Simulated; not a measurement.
# Zr3Au, single run

The command:

```bash
dft run input.yaml --threads 1 --pin off --max-ram 2560MiB --backend cpu --events-out ev --progress --plain --runs-dir out
```

Input:

```yaml
crystal:
  lattice:
    - [4.487721, 0.0, 0.0]
    - [0.0, 4.487721, 0.0]
    - [0.0, 0.0, 3.917664]
  atoms:
    - { symbol: Au, position: [0.0, 0.0, 0.0] }
    - { symbol: Zr, position: [0.5, 0.5, 0.0] }
    - { symbol: Zr, position: [0.0, 0.5, 0.5] }
    - { symbol: Zr, position: [0.5, 0.0, 0.5] }
  symmetry: { tolerance: 0.0003 }
kpoints:
  mp_grid: { grid: [4, 4, 5], shift: [0, 0, 0] }
magnetization:
  spin_polarized: false
scf:
  occupations: { method: methfessel_paxton, width: 0.0207 }
  mixing: { preconditioner: kerker }
hamiltonian:
  pseudopotentials: { kind: paw }
  xc: pbe
  hubbard: { sites: [{ species: Au, l: d, u_eff: 4.0 }], double_counting: fll }
basis:
  ecutwfc: 420
output:
  forces: true
  stress: true
  eigenvalues: true
```

Origin of the cell: a known structure type with other elements, at an estimated volume, so it need not be a known compound.

Output (shortened):

```
SCF iter   1: F=—  HF=-25726.297955 eV  Δρ=3.72e-1  dr2=2.68e2
SCF iter   2: F=—  HF=-25700.634660 eV  S|Δr|=    0.00e0  Δρ=9.58e-2  dr2=7.55e0  defer=24
SCF iter   3: F=—  HF=-25700.575932 eV  S|Δr|=    0.00e0  Δρ=4.43e-2  dr2=1.87e0  defer=20
SCF iter   4: F=—  HF=-25700.749810 eV  S|Δr|=    0.00e0  Δρ=6.85e-3  dr2=8.01e-2  defer=20
SCF iter   5: F=—  HF=-25700.734764 eV  S|Δr|=    0.00e0  Δρ=3.56e-3  dr2=2.88e-2  defer=20
SCF iter   6: F=—  HF=-25700.732181 eV  S|Δr|=    0.00e0  Δρ=2.18e-3  dr2=5.00e-3  defer=20
SCF iter   7: F=—  HF=-25700.731510 eV  S|Δr|=    0.00e0  Δρ=4.04e-4  dr2=2.45e-4  defer=20
SCF iter   8: F=—  HF=-25700.731468 eV  S|Δr|=    0.00e0  Δρ=1.71e-4  dr2=4.87e-5  defer=20
SCF iter   9: F=—  HF=-25700.731449 eV  S|Δr|=    0.00e0  Δρ=3.55e-5  dr2=2.15e-6  defer=20
SCF iter  10: F=-25700.731449 eV  HF=-25700.731449 eV  S|Δr|=    0.00e0  Δρ=6.49e-6  dr2=3.39e-8
SCF 1 converged in 10 iterations: F = -25700.731449 eV  dr2 = 3.39e-8
SCF converged after 10 iterations
Stability not checked: this state was not tested for a lower state beside it, because cold or Methfessel-Paxton smearing, or corrected tetrahedra, fill the levels in a way that the test cannot read (fill_not_monotonic; […]
Free energy (F): -25700.731449 eV
Harris-Foulkes:  -25700.731449 eV  (|F-HF|=1.33e-8)
Internal energy: -25700.729821 eV  (E = F + TS)
E sigma→0 (E₀):  -25700.731042 eV
Entropy (-TS):   -0.001628 eV (-0.407 meV/atom)
Fermi energy:    16.829775 eV
--- Per-component energies (eV) ---
  E_band       = -473.303538
  E_kinetic    = 1613.784065
  E_local      = -3844.413655  (includes V_loc(G=0)·N_el)
  E_nonlocal   = 313.790493
  E_hartree    = 1458.865063
  E_xc         = -717.638722
  E_vxc        = -854.387774  (∫ρ·V_xc dr)
  E_hubbard    = 0.780125  (on-site DFT+U / exact-exchange correction)
  E_vhub       = -17.626040  (the Hubbard potential's part of the band-sum identity)
  E_paw        = -18568.383865  (= ΣΔE_a)
  E_vpaw       = -602.188711  (= ΣTr[D̂ρ^β])
  E_aug_tail   = 0.001482  (compensation charges beyond the density's cutoff)
  E_ewald      = -5957.514806
  E_smearing   = -0.001628  (= −TS)
  Σ components = -25700.731449   (vs F -25700.731449, Δ=0.00e0)
--- Forces (eV/Å), atoms counted from 1 ---
  atom   1  Au     0.000000     0.000000     0.000000
  atom   2  Zr     0.000000    -0.000000    -0.000000
  atom   3  Zr     0.000000     0.000000     0.000000
  atom   4  Zr     0.000000    -0.000000    -0.000000
  max |Σ_I F_I| component: 0.0 eV/Å
--- Stress (GPa, compression-positive) ---
        9.240797       0.000000      -0.000000
        0.000000       9.240797      -0.000000
       -0.000000      -0.000000      12.347078
  P = ⅓ Tr σ = 10.2762 GPa (102.762 kbar)
Occupation matrices written to <dir>
```

Caveats: no moments, though an odd count or open d shells may carry them; no spin-orbit coupling, though heavy elements are present; the k mesh is coarse if the cell is a metal.

Time: 4.2 s on 1 thread of Intel(R) Xeon(R) Platinum 8488C (Sapphire Rapids), with other jobs on the host, peak memory 0.49 GiB, from the program's own first density.
